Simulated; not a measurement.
Elements on the sites of an ideal bcc lattice, at a guessed lattice constant:

```yaml
crystal:
  lattice:
    - [-4.88784, 4.88784, -1.62928]
    - [-4.88784, -1.62928, 4.88784]
    - [1.62928, 4.88784, 4.88784]
  atoms:
    - { symbol: Al, position: [0.60000, 0.10000, 0.10000] }
    - { symbol: Al, position: [0.20000, 0.20000, 0.20000] }
    - { symbol: Al, position: [0.70000, 0.70000, 0.20000] }
    - { symbol: Al, position: [0.30000, 0.80000, 0.30000] }
    - { symbol: Al, position: [0.00000, 0.50000, 0.50000] }
    - { symbol: Al, position: [0.10000, 0.10000, 0.60000] }
    - { symbol: Al, position: [0.60000, 0.60000, 0.60000] }
    - { symbol: Al, position: [0.30000, 0.30000, 0.80000] }
    - { symbol: Al, position: [0.90000, 0.40000, 0.90000] }
    - { symbol: Al, position: [0.40000, 0.90000, 0.90000] }
    - { symbol: Nb, position: [0.00000, 0.00000, 0.00000] }
    - { symbol: Nb, position: [0.50000, 0.50000, 0.00000] }
    - { symbol: Nb, position: [0.10000, 0.60000, 0.10000] }
    - { symbol: Nb, position: [0.80000, 0.30000, 0.30000] }
    - { symbol: Nb, position: [0.40000, 0.40000, 0.40000] }
    - { symbol: Nb, position: [0.50000, 0.00000, 0.50000] }
    - { symbol: Nb, position: [0.90000, 0.90000, 0.40000] }
    - { symbol: Nb, position: [0.70000, 0.20000, 0.70000] }
    - { symbol: Nb, position: [0.20000, 0.70000, 0.70000] }
    - { symbol: Nb, position: [0.80000, 0.80000, 0.80000] }
```

Cell and atoms were relaxed without symmetry on coarser meshes and computed once more. Level of theory: DFT PBE, scalar-relativistic, plane waves, PAW.

Cutoff 420 eV; k points 5×5×5 on the computed 20-atom cell (Γ-centred); Gaussian smearing, width 0.10 eV; no spin polarisation.

The relaxation ran on 2×2×2 (shifted) and then 3×3×3 k points with a smearing of 0.1 eV, from sites shaken by 0.02 Å.

What does the relaxation give?

A volume of 17.06 Å³/atom and no gap on the mesh. It lies 0.21 eV/atom below the elements' standard states (static lattices, no corrections for gases). The atoms leave their sites by 0.14 Å (root mean square) and 0.23 Å at most, and the cell stretches by up to 8.5 % at fixed volume.

```yaml
crystal:
  lattice:
    - [-4.70656, 5.28483, -1.55873]
    - [-4.67082, -1.73920, 4.63513]
    - [1.56850, 5.28146, 4.66751]
  atoms:
    - { symbol: Al, position: [0.62651, 0.09824, 0.11237] }
    - { symbol: Al, position: [0.22127, 0.18544, 0.20186] }
    - { symbol: Al, position: [0.69333, 0.69794, 0.19261] }
    - { symbol: Al, position: [0.28334, 0.78970, 0.29033] }
    - { symbol: Al, position: [0.00308, 0.51515, 0.50397] }
    - { symbol: Al, position: [0.07644, 0.11253, 0.59482] }
    - { symbol: Al, position: [0.60982, 0.60823, 0.58979] }
    - { symbol: Al, position: [0.29260, 0.29770, 0.79881] }
    - { symbol: Al, position: [0.90277, 0.39960, 0.89605] }
    - { symbol: Al, position: [0.41752, 0.89913, 0.90542] }
    - { symbol: Nb, position: [0.02383, 0.99960, 0.98786] }
    - { symbol: Nb, position: [0.50102, 0.49009, 0.99831] }
    - { symbol: Nb, position: [0.10727, 0.57274, 0.08935] }
    - { symbol: Nb, position: [0.80861, 0.31119, 0.31424] }
    - { symbol: Nb, position: [0.40496, 0.40279, 0.40118] }
    - { symbol: Nb, position: [0.46991, 0.00146, 0.51143] }
    - { symbol: Nb, position: [0.88118, 0.90435, 0.39342] }
    - { symbol: Nb, position: [0.68891, 0.20879, 0.71640] }
    - { symbol: Nb, position: [0.20296, 0.70582, 0.69940] }
    - { symbol: Nb, position: [0.80442, 0.80514, 0.79238] }
```

Cost: 2 runs of about 2.3 core-minutes in all (earlier runs that led there not counted), on AMD EPYC 9R45 (Zen 5) (shared hosts).